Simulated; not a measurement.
**EuIr2: two electronic states of one cell**

An SCF can end in more than one state. Here EuIr2, a borrowed structure type, volume estimated, is run from each state found earlier: which lies lowest, and what else changes?

Method: DFT, PBE, plane waves, PAW.

## Step 1: The structure

It takes space group Fd-3m (No. 227, cubic). Conventional cell: a = 7.759 Å, b = 7.759 Å, c = 7.759 Å, α = 90.00°, β = 90.00°, γ = 90.00°. Around Eu (site symmetry -43m) lie 12 Ir at 3.22 Å and 4 Eu at 3.36 Å. Around Ir (site symmetry -3m) lie 6 Ir at 2.74 Å.

In its conventional cell, by symmetry (the run takes the cell typed in the input):

```cif
data_structure
_symmetry_space_group_name_H-M 'Fd-3m:1'
_symmetry_Int_Tables_number 227
_cell_length_a 7.7593
_cell_length_b 7.7593
_cell_length_c 7.7593
_cell_angle_alpha 90.000
_cell_angle_beta 90.000
_cell_angle_gamma 90.000
_cell_volume 467.17
loop_
_atom_site_label
_atom_site_type_symbol
_atom_site_symmetry_multiplicity
_atom_site_Wyckoff_symbol
_atom_site_fract_x
_atom_site_fract_y
_atom_site_fract_z
_atom_site_occupancy
Eu1 Eu 8 b 0.00000 0.00000 0.50000 1
Ir1 Ir 16 c 0.12500 0.12500 0.12500 1
```

The states: A, Eu1 up, Eu2 up (collinear spin); B, Eu1 up, Eu2 down (collinear spin). Each run reads its own saved solution as saved_state.

## Step 2: State A: the run

input.yaml reads:

```yaml
crystal:
  lattice:
    - [0.0, 3.8796613, 3.8796613]
    - [3.8796613, 0.0, 3.8796613]
    - [3.8796613, 3.8796613, 0.0]
  atoms:
    - { symbol: Eu, position: [0.0, 0.0, 0.0] }
    - { symbol: Eu, position: [0.25, 0.25, 0.25] }
    - { symbol: Ir, position: [0.625, 0.625, 0.625] }
    - { symbol: Ir, position: [0.125, 0.625, 0.625] }
    - { symbol: Ir, position: [0.625, 0.625, 0.125] }
    - { symbol: Ir, position: [0.625, 0.125, 0.625] }
kpoints:
  mp_grid: { grid: [5, 5, 5], shift: [0, 0, 0] }
  band_path:
    path:
      - [0.0, 0.0, 0.0]
      - [0.5, 0.0, 0.5]
      - [0.625, 0.25, 0.625]
      - [0.375, 0.375, 0.75]
      - [0.0, 0.0, 0.0]
      - [0.5, 0.5, 0.5]
      - [0.5, 0.25, 0.75]
      - [0.5, 0.0, 0.5]
    npoints: 10
magnetization:
  spin_polarized: true
scf:
  occupations: { method: fermi_dirac }
  lower_state_search: "off"
  max_iter: 200
hamiltonian:
  pseudopotentials: { kind: paw }
  xc: pbe
basis:
  ecutwfc: 420
  fft_grid_basis: typed
output:
  forces: true
  stress: true
  eigenvalues: true
  bader: true
  populations: true
  elf: true
  write_potential: true
  volumetric_format: npy
  dos:
    e_range: [-12, 8]
    de: 0.05
    projected: { site_lists: { Eu: [Eu], Ir: [Ir] } }
checkpoint:
  read: saved_state
```

On the command line:

```sh
$ dft run input.yaml --threads 1 --pin off --max-ram 2560MiB --backend cpu --events-out ev --progress --plain --runs-dir out
```

Log, shortened:

```text
Warning: checkpoint.read: basis.xc_grid differs: saved 1, current 2 (points along each axis for each point of the dense box; where the key is left out runs that use forces, runs that use the stress, dielectric runs by a finite field, finite-displacement phonons, runs of [...]
Warning: RAYON_NUM_THREADS=1 ignored (pool sized by the plan → 1); use --threads N
Eu: projections on atomic orbitals take those of the free atom [Kr 4d10] 4f7 5s2 5p6 5d0 6s2, of charge +0.00 (hamiltonian.pseudopotentials.projection_atoms); the dataset's partial waves leave at most 1.0e-3 of an orbital's norm unspanned inside its sphere
[...]
Pseudopotentials: kind: paw
Pseudopotential: Eu, paw, valence charge 17, recommended cutoff 420 eV (normal), Eu.paw
Pseudopotential: Ir, paw, valence charge 17, recommended cutoff 420 eV (normal), Ir.paw
Functional definition: PBE
[...]
Crystal: 6 atoms, lattice volume = 116.792 Å³
Basis set: ecut = 420 eV, 2277 PW (Γ), exchange–correlation on 80×80×80 points (8 copies of the dense FFT grid, shifted against one another)
Bands: 64, of which v1, the nominal top of the filled ones, is band 51 counted from 1 (50 counted from 0)
Symmetry: 48 space group operations
Space group: Fd-3m (ITA 227), of the structure as read, at distance tolerance 4.9e-5 Å
k-points: 10 of 125
[...]
SCF iter   1: F=—  HF=-65276.846794 eV  |F-HF|=—  |Δ(HF+E_count)|=         —  Δρ=9.95e-3 (↑9.95e-3 ↓9.46e-3)  dr2=1.53e-2  dr2_m=9.36e-2  M=12.729 μB ∫|m|=14.389 μB  β_m=0.30  ethr=1.58e-5  ⟨swp⟩=2.5  Hψ=7101  notcnv=0
[...]
Per-site moments (μB) at R_I (Å): [(6.5864874281357295, 1.3269486497192535), (6.58648742813573, 1.3269486497192533), (-0.2223104356157409, 1.1316256107490195), (-0.2223104356157405, 1.1316256107490195), (-0.22231043561574063, 1.1316256107490195), (-0.2223104356157408, 1.1316256107490195)]
Free energy (F): -65277.504336 eV
[...]
E sigma→0 (E₀):  -65277.320671 eV
Entropy (-TS):   -0.367330 eV (-61.222 meV/atom)
Fermi energy:    18.518622 eV
[...]
--- Forces (eV/Å), atoms counted from 1 ---
  atom   1  Eu    -0.00000000     0.00000000    -0.00000000
  atom   2  Eu     0.00000000     0.00000000    -0.00000000
  atom   3  Ir     0.00000000    -0.00000000    -0.00000000
  atom   4  Ir     0.00000000    -0.00000000     0.00000000
  atom   5  Ir     0.00000000    -0.00000000     0.00000000
  atom   6  Ir     0.00000000     0.00000000     0.00000000
[...]
--- Stress (GPa, compression-positive) ---
       -6.135939       0.000000      -0.000000
        0.000000      -6.135939      -0.000000
       -0.000000       0.000000      -6.135939
  P = ⅓ Tr σ = -6.1359 GPa (-61.359 kbar)
--- Band table (eV; the first three rows and the last of 20) ---
[...]
--- Löwdin populations: 6 sites ---
  site symbol       q [e]    m [muB]
     0     Eu     17.3074     6.7988
     1     Eu     17.3074     6.7988
     2     Ir     16.7082    -0.2493
     3     Ir     16.7082    -0.2493
     4     Ir     16.7082    -0.2493
     5     Ir     16.7082    -0.2493
  spilling = 0.005416 (of n_electrons = 102.000000)
--- Bader charges: 6 sites ---
  site symbol  charge [e]  shift [e]    m [muB]
     0     Eu      1.3433     0.0000     6.6538
     1     Eu      1.3433     0.0000     6.6538
     2     Ir     -0.6717     0.0000    -0.1686
     3     Ir     -0.6717     0.0000    -0.1686
     4     Ir     -0.6717     0.0000    -0.1686
     5     Ir     -0.6717     0.0000    -0.1686
  estimated error of the sums over rays = 1.9e-4 e
```

Wall time 42 s (1 thread of AMD EPYC 9R45 (Zen 5), shared host); peak memory 0.8 GiB.

## Step 3: State A: levels and charges

States per cell by energy window, from dos.tsv and pdos.tsv (tetrahedra; eV from the Fermi level):

| from | to | total | up | down | Eu d | Eu f | Ir s | Ir d |
| --- | --- | --- | --- | --- | --- | --- | --- | --- |
| -8.0 | -7.0 | 0.40 | 0.20 | 0.19 | 0.01 | 0.00 | 0.21 | 0.11 |
| -7.0 | -6.0 | 1.43 | 0.72 | 0.72 | 0.13 | 0.00 | 0.71 | 0.48 |
| -6.0 | -5.0 | 1.07 | 0.53 | 0.53 | 0.19 | 0.00 | 0.32 | 0.50 |
| -5.0 | -4.0 | 5.67 | 2.84 | 2.84 | 0.58 | 0.04 | 0.71 | 3.96 |
| -4.0 | -3.0 | 8.87 | 4.45 | 4.42 | 0.68 | 0.07 | 0.39 | 7.31 |
| -3.0 | -2.0 | 8.36 | 4.21 | 4.15 | 0.89 | 0.13 | 0.45 | 6.46 |
| -2.0 | -1.0 | 7.71 | 3.98 | 3.74 | 0.86 | 0.44 | 0.31 | 5.83 |
| -1.0 | 0.0 | 20.77 | 16.65 | 4.12 | 0.60 | 12.95 | 0.19 | 6.73 |
| 0.0 | 1.0 | 4.44 | 2.67 | 1.77 | 0.65 | 0.41 | 0.09 | 2.90 |

The bands computed are complete only to about 2.1 eV above the Fermi level.

By element, from the tables in the log (a charge is positive for electrons lost): Löwdin charges also hold the electrons that the projection spills.

| element | atoms | Bader charge (e) | Bader volume (Å³) | Löwdin charge (e) | Bader moment, size (μB) |
| --- | --- | --- | --- | --- | --- |
| Eu | 2 | +1.34 | 17.4 | -0.31 | 6.65 |
| Ir | 4 | -0.67 | 20.5 | +0.29 | 0.17 |

The Löwdin projection spills 0.5 % of the electrons and depends on the orbitals chosen; where it disagrees with Bader's partition, neither is an observable.

The main site moments: Eu1 up, Eu2 up.

## Step 4: State B: the run

input.yaml reads:

```yaml
crystal:
  lattice:
    - [0.0, 3.8796613, 3.8796613]
    - [3.8796613, 0.0, 3.8796613]
    - [3.8796613, 3.8796613, 0.0]
  atoms:
    - { symbol: Eu, position: [0.0, 0.0, 0.0], spin: 7.0 }
    - { symbol: Eu, position: [0.25, 0.25, 0.25], spin: -7.0 }
    - { symbol: Ir, position: [0.625, 0.625, 0.625], spin: 1.0 }
    - { symbol: Ir, position: [0.125, 0.625, 0.625], spin: -1.0 }
    - { symbol: Ir, position: [0.625, 0.625, 0.125], spin: 1.0 }
    - { symbol: Ir, position: [0.625, 0.125, 0.625], spin: -1.0 }
kpoints:
  mp_grid: { grid: [5, 5, 5], shift: [0, 0, 0] }
magnetization:
  spin_polarized: true
scf:
  occupations: { method: fermi_dirac }
  lower_state_search: "off"
  max_iter: 200
hamiltonian:
  pseudopotentials: { kind: paw }
  xc: pbe
basis:
  ecutwfc: 420
  fft_grid_basis: typed
output:
  forces: true
  stress: true
  eigenvalues: true
  bader: true
  populations: true
  elf: true
  write_potential: true
  volumetric_format: npy
  dos:
    e_range: [-12, 8]
    de: 0.05
    projected: { site_lists: { Eu: [Eu], Ir: [Ir] } }
checkpoint:
  read: saved_state
```

On the command line:

```sh
$ dft run input.yaml --threads 1 --pin off --max-ram 2560MiB --backend cpu --events-out ev --progress --plain --runs-dir out
```

Log, shortened:

```text
Warning: checkpoint.read: basis.xc_grid differs: saved 1, current 2 (points along each axis for each point of the dense box; where the key is left out runs that use forces, runs that use the stress, dielectric runs by a finite field, finite-displacement phonons, runs of [...]
Warning: RAYON_NUM_THREADS=1 ignored (pool sized by the plan → 1); use --threads N
Eu: projections on atomic orbitals take those of the free atom [Kr 4d10] 4f7 5s2 5p6 5d0 6s2, of charge +0.00 (hamiltonian.pseudopotentials.projection_atoms); the dataset's partial waves leave at most 1.0e-3 of an orbital's norm unspanned inside its sphere
[...]
Pseudopotentials: kind: paw
Pseudopotential: Eu, paw, valence charge 17, recommended cutoff 420 eV (normal), Eu.paw
Pseudopotential: Ir, paw, valence charge 17, recommended cutoff 420 eV (normal), Ir.paw
Functional definition: PBE
[...]
Crystal: 6 atoms, lattice volume = 116.792 Å³
Basis set: ecut = 420 eV, 2277 PW (Γ), exchange–correlation on 80×80×80 points (8 copies of the dense FFT grid, shifted against one another)
[...]
  atom   4  Ir     0.00000199    -0.00000199    -0.00000185
  atom   5  Ir    -0.00000190    -0.00000190     0.00000203
  atom   6  Ir    -0.00000199     0.00000199    -0.00000185
[...]
--- Stress (GPa, compression-positive) ---
       -5.916661      -0.000004      -0.000000
       -0.000004      -5.916661      -0.000000
       -0.000000      -0.000000      -5.916661
  P = ⅓ Tr σ = -5.9167 GPa (-59.167 kbar)
--- Band table (eV; the first three rows and the last of 54) ---
[...]
--- Löwdin populations: 6 sites ---
  site symbol       q [e]    m [muB]
     0     Eu     17.3005     6.6738
     1     Eu     17.3005    -6.6737
     2     Ir     16.7122     0.0000
     3     Ir     16.7122     0.0000
     4     Ir     16.7122     0.0000
     5     Ir     16.7122     0.0000
  spilling = 0.005396 (of n_electrons = 102.000000)
--- Bader charges: 6 sites ---
  site symbol  charge [e]  shift [e]    m [muB]
     0     Eu      1.3497     0.0000     6.5639
     1     Eu      1.3497     0.0000    -6.5639
     2     Ir     -0.6748     0.0000     0.0000
     3     Ir     -0.6748     0.0000     0.0000
     4     Ir     -0.6748     0.0000     0.0000
     5     Ir     -0.6748     0.0000     0.0000
  estimated error of the sums over rays = 2.0e-4 e
```

Wall time 61 s (1 thread of AMD EPYC 9R45 (Zen 5), shared host); peak memory 0.67 GiB.

## Step 5: What state B looks like

States per cell by energy window, from dos.tsv and pdos.tsv (tetrahedra; eV from the Fermi level):

| from | to | total | up | down | Eu d | Eu f | Ir s | Ir d |
| --- | --- | --- | --- | --- | --- | --- | --- | --- |
| -8.0 | -7.0 | 0.39 | 0.20 | 0.19 | 0.01 | 0.00 | 0.20 | 0.10 |
| -7.0 | -6.0 | 1.42 | 0.71 | 0.71 | 0.13 | 0.00 | 0.70 | 0.48 |
| -6.0 | -5.0 | 1.02 | 0.51 | 0.51 | 0.18 | 0.00 | 0.32 | 0.47 |
| -5.0 | -4.0 | 5.65 | 2.83 | 2.83 | 0.58 | 0.04 | 0.72 | 3.92 |
| -4.0 | -3.0 | 8.73 | 4.37 | 4.37 | 0.67 | 0.07 | 0.39 | 7.20 |
| -3.0 | -2.0 | 8.43 | 4.21 | 4.21 | 0.88 | 0.13 | 0.46 | 6.52 |
| -2.0 | -1.0 | 7.68 | 3.84 | 3.84 | 0.87 | 0.41 | 0.30 | 5.82 |
| -1.0 | 0.0 | 21.13 | 10.55 | 10.55 | 0.58 | 13.10 | 0.19 | 6.98 |
| 0.0 | 1.0 | 4.36 | 2.17 | 2.18 | 0.70 | 0.34 | 0.09 | 2.82 |
| 1.0 | 2.0 | 3.12 | 1.56 | 1.56 | 1.10 | 0.12 | 0.11 | 1.01 |
| 2.0 | 3.0 | 4.37 | 2.19 | 2.19 | 2.43 | 0.18 | 0.09 | 1.51 |
| 3.0 | 4.0 | 6.26 | 3.13 | 3.13 | 2.78 | 1.15 | 0.44 | 1.49 |
| 4.0 | 5.0 | 14.00 | 7.01 | 7.01 | 1.13 | 11.95 | 0.11 | 0.45 |

By element, from the tables in the log (a charge is positive for electrons lost): Löwdin charges also hold the electrons that the projection spills.

| element | atoms | Bader charge (e) | Bader volume (Å³) | Löwdin charge (e) | Bader moment, size (μB) |
| --- | --- | --- | --- | --- | --- |
| Eu | 2 | +1.35 | 17.4 | -0.30 | 6.56 |
| Ir | 4 | -0.67 | 20.5 | +0.29 | 0.00 |

The Löwdin projection spills 0.5 % of the electrons and depends on the orbitals chosen; where it disagrees with Bader's partition, neither is an observable.

The main site moments: Eu1 up, Eu2 down.

## Step 6: The states side by side

| state | free energy (meV/atom) | largest site moment (μB) | size of the net moment (μB/cell) | gap (eV) | pressure (GPa) | largest force (eV/Å) | SCF cycles |
| --- | --- | --- | --- | --- | --- | --- | --- |
| A | 0.0 | 6.59 | 12.63 | metal | -6.1 | 0.00 | 11 |
| B | 13.3 | 6.53 | 0.00 | metal | -5.9 | 0.00 | 17 |

State A wins by 13.3 meV per atom over B. Every run converged, so convergence alone does not show that a state is the lowest.

Caveats: an open f shell without a U or exact exchange, whose levels then sit too near the Fermi level.
